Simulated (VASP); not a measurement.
Input of a VASP 6.6.1 run:

Contents of INCAR:

```
SYSTEM = ZnCl2
ALGO     = Normal         ! electronic algorithm
EDIFF    = 1E-6           ! SCF threshold, eV
ENCUT    = 520            ! plane-wave cutoff, eV
GGA      = PE             ! functional
ISIF     = 2              ! what is computed and relaxed
ISMEAR   = -1             ! smearing method
LASPH    = .True.         ! aspherical terms in the spheres
LCHARG   = .False.        ! write CHGCAR
LREAL    = .False.        ! projectors in reciprocal space
LWAVE    = .False.        ! write WAVECAR
NBANDS   = 20             ! bands
NELM     = 100            ! most SCF steps
PREC     = Accurate       ! precision mode
SIGMA    = 0.02           ! smearing width, eV
```

Contents of KPOINTS:

```
k-points
0
Gamma
  8 8 8
  0 0 0
```

File POSCAR:

```
ZnCl2
1.0
    0.0000000000      3.1178281469      3.1178281469
    3.1178281469      0.0000000000      3.1178281469
    3.1178281469      3.1178281469      0.0000000000
Zn Cl
1 2
Direct
    0.0000000000      0.0000000000      0.0000000000
    0.2500000000      0.2500000000      0.2500000000
    0.7500000000      0.7500000000      0.7500000000
```

Potentials or basis: VASP PAW PBE potentials, release 64 (Zn, Cl).

Run with:

```sh
$ cat potpaw_PBE.64/Zn/POTCAR potpaw_PBE.64/Cl/POTCAR > POTCAR
$ mpirun -np 1 vasp_std > vasp.out
```

(1) Estimate the pressure.

(2) Estimate the band gap on the k mesh.

## Answers

(1) 1.7 GPa.

(2) 1.06 eV, indirect (least direct gap 2.12 eV).

The PBE single point behind this (3 atoms in its input) took 57 s on one MPI rank of Intel Xeon Platinum 8375C (Ice Lake). The host was shared, so the time is rough.
